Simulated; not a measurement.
An input:

```yaml
crystal:
  lattice:
    - [3.1239441411, 0.0, 0.0]
    - [-1.5619720705, 2.7054149862, 0.0]
    - [0.0, 0.0, 4.9922675573]
  atoms:
    - { symbol: Zr, position: [0.3333333333, 0.6666666667, 0.25] }
    - { symbol: Zr, position: [0.6666666667, 0.3333333333, 0.75] }
hamiltonian:
  xc: rpbe
  pseudopotentials:
    kind: paw
    paw:
      Zr: "pseudopotentials/Zr.paw"
basis:
  ecutwfc: 420
  fft_grid_basis: typed
kpoints:
  mp_grid: { grid: [18, 18, 10], shift: [0, 0, 0] }
magnetization:
  spin_polarized: false
scf:
  occupations: { method: fermi_dirac, width: 0.1 }
output:
  stress: true
```

Output

```
Engine: dft, x86_64-unknown-linux-gnu
Pseudopotentials: kind: paw
Pseudopotential: Zr, paw, valence charge 12, recommended cutoff 420 eV (normal) 
Functional definition: RPBE
  parameter kappa = 0.804
  parameter beta = 0.06672455060314922
  exchange = rpbe_x(kappa = kappa, mu = beta*pi^2/3)
  correlation = pbe_c(beta = beta)
Crystal: 2 atoms, lattice volume = 42.192 Å³
Basis set: ecut = 420 eV, 833 PW (Γ)
Bands: 16, of which v1, the nominal top of the filled ones, is band 12 counted from 1 (11 counted from 0)
Symmetry: 24 space group operations
Space group: P63/mmc (ITA 194), of the structure as read, at distance tolerance 3.5e-5 Å
k-points: 222 of 3240
Non-local potential: Zr, projectors of the file, l = 0: 3, l = 1: 2, l = 2: 2, l = 3: 2
PAW form: soft (Blöchl's): semilocal exchange-correlation on the pseudo side does not see the compensation charge
PAW frozen core: Zr, regenerated for the run's functional, and the local potential with it (the file was generated under x = pbe(κ = 0.804, μ = 0.2195149727645171), c = pbe(β = 0.06672455060314922))
PAW one-centre angular grid: Zr, 590 points (default); XC on 64 Gauss nodes
Initial density: superposition of atomic densities (neutral atoms: chi_scale 0, normalization atom), corrected by the library's trained network
Initial wavefunctions: pseudopotential atomic-orbital guess
Functional: x = rpbe, c = pbe(β = 0.06672455060314922)
SCF iter   1: F=—  HF=-8381.137944 eV  |F-HF|=—  |Δ(HF+E_count)|=         —  Δρ=3.39e-3  dr2=1.54e-3  ethr=1.77e-3  ⟨swp⟩=4.9  Hψ=15142  notcnv=0
SCF iter   2: F=—  HF=-8381.138576 eV  |F-HF|=—  |Δ(HF+E_count)|=   6.32e-4  Δρ=2.06e-3  dr2=6.56e-4  ethr=6.41e-6  ⟨swp⟩=2.8  Hψ=7680  notcnv=0
SCF iter   3: F=—  HF=-8381.139248 eV  |F-HF|=—  |Δ(HF+E_count)|=   6.72e-4  Δρ=3.55e-4  dr2=4.22e-5  ethr=2.73e-6  ⟨swp⟩=2.5  Hψ=5512  notcnv=0
SCF iter   4: F=—  HF=-8381.139232 eV  |F-HF|=—  |Δ(HF+E_count)|=   1.64e-5  Δρ=9.04e-5  dr2=1.15e-6  ethr=1.76e-7  ⟨swp⟩=2.1  Hψ=5747  notcnv=0
iter 5 did not close the SCF: its close was put off for the readings that it lacked (scf_convergence_deferred on its scf_iter line)
SCF iter   5: F=-8381.139232 eV  HF=-8381.139232 eV  |F-HF|=1.27e-8  |Δ(HF+E_count)|=   3.29e-7  Δρ=1.38e-5  dr2=4.30e-8  ethr=4.80e-9  ⟨swp⟩=2.4  Hψ=6230  notcnv=0
SCF iter   6: F=-8381.139232 eV  HF=-8381.139232 eV  |F-HF|=5.82e-11  |Δ(HF+E_count)|=   2.17e-8  Δρ=2.25e-6  dr2=8.86e-10  ethr=1.79e-10  ⟨swp⟩=1.9  Hψ=11987  notcnv=0
SCF 1 converged in 6 iterations: F = -8381.139232 eV  dr2 = 8.86e-10
SCF converged after 6 iterations
Free energy (F): -8381.139232 eV
Harris-Foulkes:  -8381.139232 eV  (|F-HF|=5.82e-11)
Internal energy: -8381.074757 eV  (E = F + TS)
E sigma→0 (E₀):  -8381.106995 eV
Entropy (-TS):   -0.064476 eV (-32.238 meV/atom)
Fermi energy:    15.734251 eV
--- Per-component energies (eV) ---
  E_band       = -149.659616
  E_kinetic    = 671.424017
  E_local      = -1159.155295  (includes V_loc(G=0)·N_el)
  E_nonlocal   = 160.237627
  E_hartree    = 361.150077
  E_xc         = -325.635856
  E_vxc        = -384.272377  (∫ρ·V_xc dr)
  E_paw        = -5921.720128  (= ΣΔE_a)
  E_vpaw       = -160.194163  (= ΣTr[D̂ρ^β])
  E_aug_tail   = 0.000051  (compensation charges beyond the density's cutoff)
  E_ewald      = -2167.219995
  E_core_change = -0.155255  (= ΣΔE_core)
  E_smearing   = -0.064476  (= −TS)
  E_closure    = -0.000000  (closes the sum)
  Σ components = -8381.139232   (vs F -8381.139232, Δ=0.00e0)
--- Stress (GPa, compression-positive) ---
       13.522844       0.000000       0.000000
       -0.000000      13.522844       0.000000
        0.000000       0.000000      14.961078
  P = ⅓ Tr σ = 14.0023 GPa (140.023 kbar)
```

Cost: the RPBE equation of state behind this (2 atoms in its input) needed 9.2 s on one thread (processor not recorded). The program was a development build.
